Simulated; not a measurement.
All numbers below come from DFT PBE, scalar-relativistic, plane waves, PAW. All cells share a 420 eV cutoff and Γ-centred k meshes spaced about 0.3 Å⁻¹ or finer (0.25 for metals, 2π included). No spin polarisation.

Temperature and zero-point effects are left out.

Compare these two cells of AlCu6, each relaxed at this level.

A.

Space group P4/mmm (No. 123). a = 5.110 Å, b = 5.110 Å, c = 3.574 Å, α = 90.00°, β = 90.00°, γ = 90.00°
```json
{"atom": "Al", "site": "1c", "symmetry": "4/mmm", "x": "0.5000", "y": "0.5000", "z": "0.0000"}
{"atom": "Cu", "site": "4k", "symmetry": "m.2m", "x": "0.7560", "y": "0.7560", "z": "0.5000"}
{"atom": "Cu", "site": "2f", "symmetry": "mmm.", "x": "0.5000", "y": "0.0000", "z": "0.0000"}
```

B.

Space group Fm-3m (No. 225). a = 7.221 Å, b = 7.221 Å, c = 7.221 Å, α = 90.00°, β = 90.00°, γ = 90.00°
```json
{"atom": "Al", "site": "4b", "symmetry": "m-3m", "x": "0.5000", "y": "0.0000", "z": "0.0000"}
{"atom": "Cu", "site": "24d", "symmetry": "m.mm", "x": "0.0000", "y": "0.7500", "z": "0.7500"}
```

Question: Which would you expect to be lower, and how large is the difference?

Answer: B is lower, by 22 meV/atom. A has space group P4/mmm (No. 123), 13.3 Å³/atom and no gap on its mesh; B has space group Fm-3m (No. 225), 13.4 Å³/atom and no gap. Counting all near atoms (those within 1.25 times the shortest distance at each site), A and B both have Al 12, Cu 10. Both come from trial cells of a structure search, whose lowest cell (P6_3/m, 12.3 Å³/atom) lies 117 meV/atom below the lower of the two.

For metals, differences of a few meV/atom aren't resolved. Cells relaxed within their symmetry can be saddle points. Some candidate types were left out of the draw beforehand, so a known form may be missing.

Timing: 3 of the runs behind this (PBE cell relaxation; inputs of 7 to 14 atoms) needed 15 s to 2.2 min of wall time each, on one thread of Intel Xeon 6975P-C (Granite Rapids). Launch command: `dft run input.yaml --threads 1 --pin off --max-ram 2560MiB --backend cpu --events-out ev --progress --plain --runs-dir out`. The hosts were shared, so the times are rough. The program was a development build.
